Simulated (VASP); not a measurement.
# ZnCu: convergence, relaxation of the cell

ZnCu, Pm-3m (no. 221), 2 atoms in the cell. PBE; PAW potentials Zn, Cu (PBE set). VASP 6.6.1. The cell is changed on purpose: volume scaled by 1.03.

Wanted: cell volume within 0.2 %; lattice lengths within 0.1 %; shortest distances from each atom, periodic images included within 0.005 Å.

What the run is for: cell.

Caution: the series after EDIFF ran at its loose choice, so their scatter is partly unfinished convergence.

The series start from Plane-wave cutoff (eV): 440; Smearing width (eV): 0.1; k-point mesh: 10 × 10 × 10; Relaxation passes: 2; Ionic threshold (EDIFFG): -0.005; Electronic threshold (eV): 1e-6; Precision mode (PREC): Accurate; Relaxation algorithm: IBRION=2 POTIM=0.5. Each series keeps the choices made before it, and each single choice may use up half of a tolerance. Times cover all steps of a run.

## Plane-wave cutoff (eV)

| Plane-wave cutoff (eV) | Cell volume (Å³) | Lattice lengths, largest deviation against the largest value | Shortest distances from each atom, periodic images included, largest deviation (Å) | Time (s) |
|---|---|---|---|---|
| 300 | 25.83 | 0.43 % | 0.0111 | 14 |
| 340 | 26.14 | 0.023 % | 0.0006 | 15 |
| 380 | 26.02 | 0.17 % | 0.0045 | 17 |
| 440 | 26.06 | 0.12 % | 0.0032 | 19 |
| 520 | 26.16 | 0.0067 % | 0.0002 | 19 |
| 620 | 26.15 | 0.014 % | 0.0004 | 19 |
| 780 (reference) | 26.16 | 0 % | 0.0000 | 38 |

Chosen: 520, the loosest value from which every tighter one stays within half of the tolerance.

## Smearing width (eV)

| Smearing width (eV) | Cell volume (Å³) | Lattice lengths, largest deviation against the largest value | Shortest distances from each atom, periodic images included, largest deviation (Å) | Time (s) |
|---|---|---|---|---|
| 0.4 | 26.15 | 0.0013 % | 0.0000 | 21 |
| 0.3 | 26.16 | 0.0074 % | 0.0002 | 23 |
| 0.2 | 26.16 | 0.0088 % | 0.0002 | 22 |
| 0.15 | 26.16 | 0.0071 % | 0.0002 | 20 |
| 0.1 | 26.16 | 0.0024 % | 0.0001 | 19 |
| 0.05 (reference) | 26.15 | 0 % | 0.0000 | 22 |

Chosen: 0.4.

These runs use the 10 × 10 × 10 mesh, and narrower widths need denser meshes.

## k-point mesh

| k-point mesh | Cell volume (Å³) | Lattice lengths, largest deviation against the largest value | Shortest distances from each atom, periodic images included, largest deviation (Å) | Time (s) |
|---|---|---|---|---|
| 4 × 4 × 4 | 25.95 | 0.3 % | 0.0077 | 9.3 |
| 5 × 5 × 5 | 26.28 | 0.12 % | 0.0032 | 11 |
| 7 × 7 × 7 | 26.11 | 0.09 % | 0.0023 | 10 |
| 8 × 8 × 8 | 26.19 | 0.011 % | 0.0003 | 17 |
| 10 × 10 × 10 | 26.15 | 0.037 % | 0.0009 | 21 |
| 12 × 12 × 12 (reference) | 26.18 | 0 % | 0.0000 | 34 |

Chosen: 12 × 12 × 12; the next looser run is off by more than half of the tolerance, so convergence isn't shown beyond this value.

## Relaxation passes

| Relaxation passes | Cell volume (Å³) | Lattice lengths, largest deviation against the largest value | Shortest distances from each atom, periodic images included, largest deviation (Å) | Time (s) |
|---|---|---|---|---|
| 1 | 26.17 | 0.051 % | 0.0013 | 17 |
| 2 | 26.18 | 0.03 % | 0.0008 | 34 |
| 3 (reference) | 26.21 | 0 % | 0.0000 | 36 |

Chosen: 2.

## Ionic threshold (EDIFFG)

| Ionic threshold (EDIFFG) | Cell volume (Å³) | Lattice lengths, largest deviation against the largest value | Shortest distances from each atom, periodic images included, largest deviation (Å) | Time (s) |
|---|---|---|---|---|
| -0.05 | 26.31 | 0.16 % | 0.0041 | 18 |
| -0.02 | 26.17 | 0.018 % | 0.0005 | 22 |
| -0.01 | 26.21 | 0.039 % | 0.0010 | 22 |
| -0.005 | 26.18 | 0.0027 % | 0.0001 | 34 |
| -0.002 (reference) | 26.18 | 0 % | 0.0000 | 37 |

Chosen: -0.005.

## Electronic threshold (eV)

| Electronic threshold (eV) | Cell volume (Å³) | Lattice lengths, largest deviation against the largest value | Shortest distances from each atom, periodic images included, largest deviation (Å) | Time (s) |
|---|---|---|---|---|
| 0.0001 | 26.16 | 0.028 % | 0.0007 | 68 |
| 1e-5 | 26.17 | 0.022 % | 0.0006 | 33 |
| 1e-6 | 26.18 | 0.0017 % | 0.0000 | 34 |
| 1e-7 (reference) | 26.18 | 0 % | 0.0000 | 25 |

Chosen: 0.0001.

The chosen value ran slower here than the next tighter one.

## Precision mode (PREC)

| Precision mode (PREC) | Cell volume (Å³) | Lattice lengths, largest deviation against the largest value | Shortest distances from each atom, periodic images included, largest deviation (Å) | Time (s) |
|---|---|---|---|---|
| Normal | 26.16 | 0.0044 % | 0.0001 | 50 |
| Accurate (reference) | 26.16 | 0 % | 0.0000 | 68 |

Chosen: Normal.

## Relaxation algorithm

| Relaxation algorithm | Cell volume (Å³) | Lattice lengths, largest deviation against the largest value | Shortest distances from each atom, periodic images included, largest deviation (Å) |
|---|---|---|---|
| IBRION=2 POTIM=0.5 | 26.16 | 0 % | 0.0000 |
| IBRION=2 POTIM=0.2 | 26.15 | 0.024 % | 0.0006 |
| IBRION=1 POTIM=0.5 | 26.22 | 0.065 % | 0.0017 |
| IBRION=1 POTIM=0.2 | 26.09 | 0.093 % | 0.0024 |

Chosen: IBRION=2 POTIM=0.5.

## All choices together

| Input | Cell volume (Å³) | Lattice lengths, largest deviation against the largest value | Shortest distances from each atom, periodic images included, largest deviation (Å) |
|---|---|---|---|
| the program's defaults (naive) | 25.82 | 0.49 % | 0.0126 |
| chosen settings | 26.16 | 0.048 % | 0.0012 |
| reference settings throughout | 26.2 | 0 % | 0.0000 |

The chosen settings stay within the tolerance of the reference run, but the reference itself isn't shown to be converged in: k-point mesh.

Values of the reference run: Lattice lengths: 2.97, 2.97, 2.97 Å; Shortest distances from each atom, periodic images included: 2.572, 2.572, 2.572, 2.572, 2.572, 2.572, 2.572, 2.572 Å.

## The input

INCAR.step1:
```
GGA = PE
ISMEAR = 1
SIGMA = 0.4
LWAVE = F
LCHARG = F
NSW = 80
PREC = Normal
LASPH = T
LREAL = F
ALGO = Normal
EDIFF = 1E-4
NELM = 120
GGA_COMPAT = F
IBRION = 2
ISIF = 3
EDIFFG = -0.005
NELMIN = 4
ENCUT = 520
KPAR = 2
POTIM = 0.5
```

INCAR.step3, as INCAR.step1 but for:
```
- NSW = 80
- IBRION = 2
- ISIF = 3
- EDIFFG = -0.005
- NELMIN = 4
- POTIM = 0.5
+ ISIF = 2
```

KPOINTS:
```
Automatic mesh
0
Gamma
  12 12 12
  0 0 0
```

POSCAR.step1:
```
ZnCu
1.0
    2.9741603123      0.0000000000      0.0000000000
    0.0000000000      2.9741603123      0.0000000000
    0.0000000000      0.0000000000      2.9741603123
Zn Cu
1 1
Direct
    0.5000000000      0.5000000000      0.5000000000
    0.0000000000      0.0000000000      0.0000000000
```

Commands (each step's output is kept before the next begins):
```
cat potpaw_PBE.64/Zn/POTCAR potpaw_PBE.64/Cu/POTCAR > POTCAR
cp INCAR.step1 INCAR
cp POSCAR.step1 POSCAR
mpirun -np 2 vasp_std > vasp.out
cp CONTCAR POSCAR
mpirun -np 2 vasp_std > vasp.out
cp CONTCAR POSCAR
cp INCAR.step3 INCAR
mpirun -np 2 vasp_std > vasp.out
```

The chosen input took VASP 6.6.1 50 s on 2 cores (Intel Xeon 6975P-C (Granite Rapids)), a shared host.

## An input that fails: too few ionic steps

It ends without the result that was asked for.

Changes against the starting input:
```
(steps 1 and 2)
- NSW = 80
- NELM = 120
+ NSW = 2
+ NELM = 77
```
